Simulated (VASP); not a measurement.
Input of a VASP 6.6.1 run:

Contents of INCAR:

```
SYSTEM = InO
PREC = Accurate
ENCUT = 520
EDIFF = 1E-7
ISMEAR = 0
SIGMA = 0.1
LREAL = .FALSE.
LASPH = .TRUE.
NELM = 80
ALGO = Fast
ISIF = 2
LWAVE = .FALSE.
LCHARG = .FALSE.
LDIPOL = .TRUE.
IDIPOL = 3
DIPOL = 0.5 0.5 0.309
GGA = PE
NBANDS = 16
```

The input KPOINTS:

```
regular mesh
0
G
  18 18 1
  0 0 0
```

The input POSCAR:

```
InO
1.0
    3.5514091360      0.0000000000      0.0000000000
   -1.7757045680      3.0756105310      0.0000000000
    0.0000000000      0.0000000000     25.9136179200
In O
1 1
Direct
    0.0000000000      0.0000000000      0.3201887748
    0.6666666667      0.3333333333      0.2972472023
```

Potentials or basis: VASP PAW PBE potentials, release 64 (In_d, O).

Run with:

```bash
$ cat potpaw_PBE.64/In_d/POTCAR potpaw_PBE.64/O/POTCAR > POTCAR
$ mpirun -np 1 vasp_std > vasp.out
```

Task: Predict the largest force.

Result: 0.024 eV/Å.

Task: Predict the band gap on the k mesh.

Result: None (metal or under the smearing width).

Forces in eV/Å, atoms in the order of the input:
```
In   0.000  0.000  0.024
O    0.000  0.000 -0.024
```

Caveat: an odd number of electrons without spin polarisation forces a metal; a magnetic or distorted state may lie lower.

Cost: the PBE single point behind this (2 atoms in its input) took 6.8 min on one MPI rank of AMD EPYC 7R13 (Zen 3). The host was shared, so the time is rough.
